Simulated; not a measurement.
The elements of this relaxed trial crystal are hidden behind letters.

```
lattice vectors (Å)
   4.5510    0.0000    0.0000
   0.0000    4.5510    0.0000
   0.0000    0.0000    7.9483
fractional positions
X 0.5000 0.5000 0.0000
Z 0.0000 0.0000 0.3358
Z 0.0000 0.5000 0.8340
Z 0.5000 0.0000 0.8340
Z 0.5000 0.5000 0.3326
Z 0.0000 0.0000 0.6642
Z 0.0000 0.5000 0.1660
Z 0.5000 0.0000 0.1660
Z 0.5000 0.5000 0.6674
Q 0.0000 0.0000 0.0000
Q 0.0000 0.5000 0.5000
Q 0.5000 0.0000 0.5000
```

All numbers below come from DFT PBE, scalar-relativistic, plane waves, PAW. The final run on the 12-atom cell used 420 eV, a Γ-centred 8×8×6 mesh, 0.10 eV smearing and no spin polarisation.

| Property | Result |
| --- | --- |
| Space group | P4/mmm (No. 123) |
| Conventional cell | a = 4.551 Å, c = 7.948 Å |
| Volume per atom | 13.72 Å³ |
| Density | 5.65 g/cm³ |
| Formation energy | −0.47 eV/atom |
| Gap on the 8×8×6 mesh of the 12-atom cell | 0 eV (a metal) |

Energies are uncorrected and count from the elements' standard states at the same level.

Q: X is a d-block element of period 4, Z is a p-block element of period 3 and Q is a d-block element of period 5. Which elements are they?

A: X = Ti, Z = Si, Q = Mo, so the formula is TiSi8Mo3. Density times volume gives a mean mass of 5.65 × 13.72/1.6605 = 46.7 u per atom, and this set has 46.7 u. Ti is surrounded by 10 Si at 2.63–2.64 Å and 4 Mo at 3.22 Å; Si on a site of symmetry 4mm has 5 Si at 2.61–2.65 Å, 5 Mo at 2.62–2.67 Å and 4 Si at 3.22 Å; Mo on a site of symmetry 4/mmm has 10 Si at 2.63–2.67 Å and 4 Ti at 3.22 Å; 3 more sites not described. Other sets within the hints have nearly the same mass, so mass alone doesn't settle it; this one was computed.

A structure relaxed within its symmetry needn't be a true minimum.

Wall times with 12 atoms in the input, where recorded: PBE single point (2 runs), 16 to 61 s each; PBE cell relaxation (2 runs), 98 s to 5.2 min each. They ran on one thread of AMD EPYC (Zen 3). Launch command: `dft run input.yaml --threads 1 --pin off --max-ram 2560MiB --backend cpu --events-out ev --progress --plain --runs-dir out`. Each time covers all that its run computed. The hosts were shared with other jobs. The program was a development build.
